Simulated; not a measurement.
# Structures of GeMo₃: which is lowest?

Plane-wave DFT with scalar-relativistic PAW potentials, cutoff 420 eV, Γ-centred meshes chosen by cell and gap, Gaussian smearing with energies taken to zero width. Every cell was relaxed (cell and atoms) in a run of its own, within the symmetry of its start. Functional: PBE.

Relaxed structures (starts from databases or built by putting these elements on another compound's sites):
A. Pm-3m, 4 atoms in the computed cell, a = 3.953 Å; sites (symmetry × multiplicity) Ge m-3m × 1, Mo 4/mm.m × 3; start: built
B. I4/mmm, 4 atoms in the computed cell, a = 3.711 Å, c = 9.004 Å; sites (symmetry × multiplicity) Ge 4/mmm × 2, Mo -4m2 × 4 + 4/mmm × 2; start: built

Rank them by energy. Could pressure change the order?

```tsv
structure	group	E − E(lowest) (meV/atom)	V (Å³/atom)	gap on mesh (eV)
B	I4/mmm	0.0	15.50	0.00
A	Pm-3m	53	15.44	0.00
```

B is lowest, 53 meV/atom under A. The two lowest differ in volume by under 3 %, too little for a first-order estimate of what pressure does to that pair (other pairs aren't weighed here); with rigid cells even 3 % in favour of the higher one would need about 18 GPa. Other structures may lie lower than all of these, and vibrations aren't counted.

Of two timed runs behind this (PBE cell relaxation; inputs of 4 atoms), the shorter took 72 s of wall time and the longer 3.9 min, on one thread of Arm Neoverse N1 or Intel Xeon Platinum 8375C (Ice Lake). The hosts were shared with other jobs. The program was a development build.
